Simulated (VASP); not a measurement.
# ZrH (Pm-3m) in VASP: reference runs

How does ZrH come out in PBE? The cell is run as given.

Program: VASP 6.6.1. These are calculated values, not measurements. Logs are shortened: lines on timing, memory, paths and dates and some standing lists are left out, and cuts for length are marked.

## Step 1: Starting point

Symmetry: Pm-3m, No. 221, cubic system. Conventional cell: a = 2.919 Å, b = 2.919 Å, c = 2.919 Å, α = 90.00°, β = 90.00°, γ = 90.00°. Zr (site symmetry m-3m) is surrounded by 8 H at 2.53 Å. Around H (site symmetry m-3m) lie 8 Zr at 2.53 Å.

The cell was built by a generator and needn't be a form met in nature.

## Step 2: Single point, PBE

INCAR

```
  PREC = Accurate
  ENCUT = 520
  EDIFF = 1E-7
  ISMEAR = -1
  SIGMA = 0.05
  LREAL = False
  LASPH = True
  NELM = 80
  ALGO = Normal
  ISIF = 2
  LWAVE = False
  LCHARG = False
  GGA = PE
  NBANDS = 14
```

KPOINTS

```
Automatic mesh
0
Gamma
  9 9 9
```

POSCAR

```
ZrH
1.0
    2.9194600000      0.0000000000      0.0000000000
    0.0000000000      2.9194600000      0.0000000000
    0.0000000000      0.0000000000      2.9194600000
Zr H
1 1
Direct
    0.0000000000      0.0000000000      0.0000000000
    0.5000000000      0.5000000000      0.5000000000
```

Potentials or basis: VASP PAW PBE potentials, release 64 (Zr_sv, H).

Launch:

```bash
$ cat potpaw_PBE.64/Zr_sv/POTCAR potpaw_PBE.64/H/POTCAR > POTCAR
$ mpirun -np 1 vasp_std > vasp.out
```

OUTCAR:

```text
PREC = Accurate
   ENCUT = 520
   EDIFF = 1E-7
   ISMEAR = -1
   LREAL = False
   LASPH = True
   NELM = 80
   ISIF = 2
   GGA = PE

 ion  position               nearest neighbor table
   1  0.000  0.000  0.000-
   2  0.500  0.500  0.500-

  LATTYP: Found a simple cubic cell.
 ALAT       =     2.9194600000

  Lattice vectors:

 A1 = (   2.9194600000,   0.0000000000,   0.0000000000)
 A2 = (   0.0000000000,   2.9194600000,   0.0000000000)
 A3 = (   0.0000000000,   0.0000000000,   2.9194600000)

Analysis of symmetry for initial positions (statically):
=====================================================================
 Subroutine PRICEL returns:
 Original cell was already a primitive cell.

 Routine SETGRP: Setting up the symmetry group for a
 simple cubic supercell.

 Subroutine GETGRP returns: Found 48 space group operations
 (whereof 48 operations were pure point group operations)
 out of a pool of 48 trial point group operations.

The static configuration has the point symmetry O_h .

Analysis of symmetry for dynamics (positions and initial velocities):
=====================================================================
 Subroutine PRICEL returns:
 Original cell was already a primitive cell.

 Routine SETGRP: Setting up the symmetry group for a
 simple cubic supercell.

 Subroutine GETGRP returns: Found 48 space group operations
 (whereof 48 operations were pure point group operations)
 out of a pool of 48 trial point group operations.

The dynamic configuration has the point symmetry O_h .

 Subroutine INISYM returns: Found 48 space group operations
 (whereof 48 operations are pure point group operations),
 and found     1 'primitive' translations

----------------------------------------------------------------------------------------

                                     Primitive cell

  volume of cell :      24.8833

  direct lattice vectors                    reciprocal lattice vectors
     2.919460000  0.000000000  0.000000000     0.342529098  0.000000000  0.000000000
     0.000000000  2.919460000  0.000000000     0.000000000  0.342529098  0.000000000
     0.000000000  0.000000000  2.919460000     0.000000000  0.000000000  0.342529098

  length of vectors
     2.919460000  2.919460000  2.919460000     0.342529098  0.342529098  0.342529098

  position of ions in fractional coordinates (direct lattice)
     0.000000000  0.000000000  0.000000000
     0.500000000  0.500000000  0.500000000

  ion indices of the primitive-cell ions
   primitive index   ion index
                 1           1
                 2           2

----------------------------------------------------------------------------------------

 KPOINTS: Automatic mesh

Automatic generation of k-mesh.
 Grid dimensions read from file:
 generate k-points for:    9    9    9

 Generating k-lattice:

  Cartesian coordinates                     Fractional coordinates (reciprocal lattice)
     0.038058789  0.000000000  0.000000000     0.111111111  0.000000000  0.000000000
     0.000000000  0.038058789  0.000000000     0.000000000  0.111111111  0.000000000
     0.000000000  0.000000000  0.038058789     0.000000000  0.000000000  0.111111111

  Length of vectors
     0.038058789  0.038058789  0.038058789

  Shift w.r.t. Gamma in fractional coordinates (k-lattice)
     0.000000000  0.000000000  0.000000000

 Subroutine IBZKPT returns following result:
 ===========================================

 Found     35 irreducible k-points:

 Following reciprocal coordinates:
            Coordinates               Weight
  0.000000  0.000000  0.000000      1.000000
  0.111111  0.000000  0.000000      6.000000
  0.222222  0.000000  0.000000      6.000000
  0.333333  0.000000  0.000000      6.000000
  0.444444  0.000000  0.000000      6.000000
  0.111111  0.111111  0.000000     12.000000
[... 16 lines left out ...]
  0.333333  0.333333  0.111111     24.000000
  0.444444  0.333333  0.111111     48.000000
 [... further k-points ...]
   k-points           NKPTS =     35   k-points in BZ     NKDIM =     35   number of bands    NBANDS=     14
   number of dos      NEDOS =    301   number of ions     NIONS =      2
   total plane-waves  NPLWV =  13824
   dimension x,y,z NGX =    24 NGY =   24 NGZ =   24
   dimension x,y,z NGXF=    48 NGYF=   48 NGZF=   48
   ions per type =               1   1
   NGX,Y,Z   is equivalent  to a cutoff of  13.67, 13.67, 13.67 a.u.
   NGXF,Y,Z  is equivalent  to a cutoff of  27.33, 27.33, 27.33 a.u.
 SYSTEM =  unknown system
   PREC   = accura    normal or accurate (medium, high low for compatibility)
   ISTART =      0    job   : 0-new  1-cont  2-samecut
   ICHARG =      2    charge: 1-file 2-atom 10-const
   ISPIN  =      1    spin polarized calculation?
   LNONCOLLINEAR =      F non collinear calculations
   LSORBIT =      F    spin-orbit coupling
   LASPH  =      T    aspherical Exc in radial PAW
   ENCUT  =  520.0 eV  38.22 Ry    6.18 a.u.   5.43  5.43  5.43*2*pi/ulx,y,z
   NELM   =     80;   NELMIN=  2; NELMDL= -5     # of ELM steps
   EDIFF  = 0.1E-06   stopping-criterion for ELM
   LREAL  =      F    real-space projection
   EDIFFG = 0.1E-05   stopping-criterion for IOM
   NSW    =      0    number of steps for IOM
   IBRION =     -1    ionic relax: 0-MD 1-quasi-New 2-CG
   NFREE  =      0    steps in history (QN), initial steepest desc. (CG)
   ISIF   =      2    stress and relaxation
   ISYM   =      2    0-nonsym 1-usesym 2-fastsym
   POTIM  = 0.5000    time-step for ionic-motion
   TEBEG  =    0.0;   TEEND  =   0.0 temperature during run
   PSTRESS=    0.0 pullay stress
   NELECT =      13.0000    total number of electrons
   NUPDOWN=      -1.0000    fix difference up-down
   EMIN   =  10.00;   EMAX   =-10.00  energy-range for DOS
   EFERMI =   0.00;   METHOD = LEGACY
   ISMEAR =    -1;   SIGMA  =   0.05  broadening in eV -4-tet -1-fermi 0-gaus
   EFERMI_NEDOS =   21; number of points for ismear=-14 and -15
   IALGO  =     38    algorithm
   IMIX   =      4    mixing-type and parameters
     AMIX     =   0.40;   BMIX     =  1.00
     AMIX_MAG =   1.60;   BMIX_MAG =  1.00
  volume/ion in A,a.u.               =      12.44        83.96
  Fermi-wavevector in a.u.,A,eV,Ry     =   1.318520  2.491642 23.653664  1.738495
  Thomas-Fermi vector in A             =   2.448484
   LORBIT       =      0    0 simple, 1 ext, 2 COOP (PROOUT), +10 PAW based schemes
   GGA     = PE    functional components
   LHFCALC =     F    Hartree Fock is set to
   AEXX    =    0.0000 exact exchange contribution
   IVDW    =     0    specifies the selected vdW correction
   LEPSILON=     F    determine dielectric tensor
   LRPA    =     F    only Hartree local field effects (RPA)
 non-spin polarized calculation
  energy-cutoff  :      520.00
  volume of cell :       24.88
 maximum number of plane-waves:       691
 NGX is ok and might be reduce to    24
   NGX = 11   NGY = 11   NGZ = 11

 number of electron      13.0000000 magnetization

 Free energy of the ion-electron system (eV)
  ---------------------------------------------------
  ext. energy  EPLUGINS =         0.00000000
  ---------------------------------------------------
  free energy    TOTEN  =       -11.41982374 eV

  energy without entropy =      -11.40782297  energy(sigma->0) =      -11.41382335

 E-fermi :   8.9042     XC(G=0): -11.2709

 val. band max:        8.8985594846   @ k =   0.2222   0.2222   0.1111
 cond. band min:       8.9249114251   @ k =   0.3333   0.2222   0.2222
 fundamental gap:      0.0263519406
 Fermi energy:         8.9042047594

 k-point     1 :       0.0000    0.0000    0.0000
  band No.  band energies     occupation
      1     -39.8146      2.00000
      2     -17.2714      2.00000
      3     -17.2714      2.00000
      4     -17.2714      2.00000
      5       0.6291      2.00000
      6       6.9910      2.00000
      7       6.9910      2.00000
      8      14.2213      0.00000
      9      14.2213      0.00000
     10      14.2213      0.00000
     11      16.8624      0.00000
     12      19.9260      0.00000
     13      19.9260      0.00000
     14      19.9260      0.00000

 k-point     2 :       0.1111    0.0000    0.0000
  band No.  band energies     occupation
      1     -39.7982      2.00000
      2     -17.4253      2.00000
      3     -17.2583      2.00000
      4     -17.2583      2.00000
      5       0.9001      2.00000
      6       7.0833      2.00000
      7       7.2727      2.00000
      8      13.6274      0.00000
      9      13.6274      0.00000
     10      14.2603      0.00000
     11      15.7732      0.00000
     12      20.6717      0.00000
     13      20.6717      0.00000
     14      20.7511      0.00000

 k-point     3 :       0.2222    0.0000    0.0000
  band No.  band energies     occupation
      1     -39.7566      2.00000
      2     -17.7999      2.00000
      3     -17.2250      2.00000
      4     -17.2250      2.00000
      5       1.6399      2.00000
      6       7.3302      2.00000
      7       7.7518      2.00000
      8      12.5052      0.00000
      9      12.5052      0.00000
     10      14.3609      0.00000
     11      14.5346      0.00000
     12      21.6102      0.00000
     13      22.2381      0.00000
     14      22.2381      0.00000

 k-point     4 :       0.3333    0.0000    0.0000
  band No.  band energies     occupation
      1     -39.7088      2.00000
      2     -18.2031      2.00000
      3     -17.1868      2.00000
      4     -17.1868      2.00000
      5       2.6936      2.00000
      6       7.4393      2.00000
      7       7.6391      2.00000
      8      11.5466      0.00000
      9      11.5466      0.00000
     10      14.4790      0.00000
     11      14.9662      0.00000
     12      21.0764      0.00000
     13      21.5878      0.00000
     14      23.9419      0.00000

 k-point     5 :       0.4444    0.0000    0.0000
  band No.  band energies     occupation
      1     -39.6772      2.00000
      2     -18.4549      2.00000
      3     -17.1617      2.00000
      4     -17.1617      2.00000
      5       3.7841      2.00000
      6       6.4228      2.00000
      7       7.8607      2.00000
      8      11.0207      0.00000
      9      11.0207      0.00000
     10      14.5584      0.00000
     11      16.9100      0.00000
[... 276 lines left out ...]
 k-point    22 :       0.4444    0.2222    0.1111
  band No.  band energies     occupation
      1     -39.6061      2.00000
      2     -18.3536      2.00000
      3     -17.6361      2.00000
      4     -17.2567      2.00000
      5       3.4709      2.00000
      6       7.7303      2.00000
      7       9.3452      0.00030
      8       9.8385      0.00000
      9      12.4144      0.00000
     10      12.6533      0.00000
     11      16.3465      0.00000
     12      18.0210      0.00000
     13      22.4680      0.00000
     14      23.5754      0.00000

 k-point    23 :       0.3333    0.3333    0.1111
  band No.  band energies     occupation
      1     -39.5909      2.00000
      2     -18.0670      2.00000
      3     -18.0326      2.00000
      4     -17.2442      2.00000
      5       3.1717      2.00000
      6       8.0635      2.00000
      7      10.1859      0.00000
      8      10.3417      0.00000
      9      12.2329      0.00000
     10      12.3445      0.00000
     11      14.7967      0.00000
     12      17.9433      0.00000
     13      22.7766      0.00000
     14      23.9874      0.00000

 k-point    24 :       0.4444    0.3333    0.1111
  band No.  band energies     occupation
      1     -39.5604      2.00000
      2     -18.2882      2.00000
      3     -18.0099      2.00000
      4     -17.2184      2.00000
      5       3.1740      2.00000
      6       8.2976      1.99999
      7       9.8787      0.00000
      8      10.4300      0.00000
      9      12.4759      0.00000
     10      12.8900      0.00000
     11      15.1743      0.00000
     12      17.3028      0.00000
     13      22.3208      0.00000
     14      23.8860      0.00000

 [... further k-points ...]

------------------------ aborting loop because EDIFF is reached ----------------------------------------

  FORCE on cell =-STRESS in cart. coord.  units (eV):
  Direction    XX          YY          ZZ          XY          YZ          ZX
  --------------------------------------------------------------------------------------
  -------------------------------------------------------------------------------------
  Total       -0.0861054     -0.0861054     -0.0861054      0.0000000     -0.0000000     -0.0000000
  in kB       -5.5441311     -5.5441311     -5.5441311      0.0000000     -0.0000000     -0.0000000
  external PRESSURE =      -5.5441311 kB  Pullay stress =       0.0000000 kB

 VOLUME and BASIS-vectors are now :
 -----------------------------------------------------------------------------
  energy-cutoff  :      520.00
  volume of cell :       24.88
      direct lattice vectors                 reciprocal lattice vectors
     2.919460000  0.000000000  0.000000000     0.342529098  0.000000000  0.000000000
     0.000000000  2.919460000  0.000000000     0.000000000  0.342529098  0.000000000
     0.000000000  0.000000000  2.919460000     0.000000000  0.000000000  0.342529098

 POSITION                                       TOTAL-FORCE (eV/Angst)
 -----------------------------------------------------------------------------------
      0.00000      0.00000      0.00000         0.000000      0.000000      0.000000
      1.45973      1.45973      1.45973         0.000000      0.000000      0.000000
 -----------------------------------------------------------------------------------
    total drift:                                0.000000      0.000000      0.000000

  FREE ENERGIE OF THE ION-ELECTRON SYSTEM (eV)
  ---------------------------------------------------
  free  energy   TOTEN  =       -11.4198237366 eV

  energy  without entropy=      -11.4078229658  energy(sigma->0) =      -11.41382335
```

Wall time 25 s (1 thread of AMD EPYC, shared host); peak memory 0.11 GiB.

Results:

```
Free energy            : -11.4198 eV
Pressure               : -0.6 GPa
Band gap on the k mesh : none (metal or under the smearing width)
```
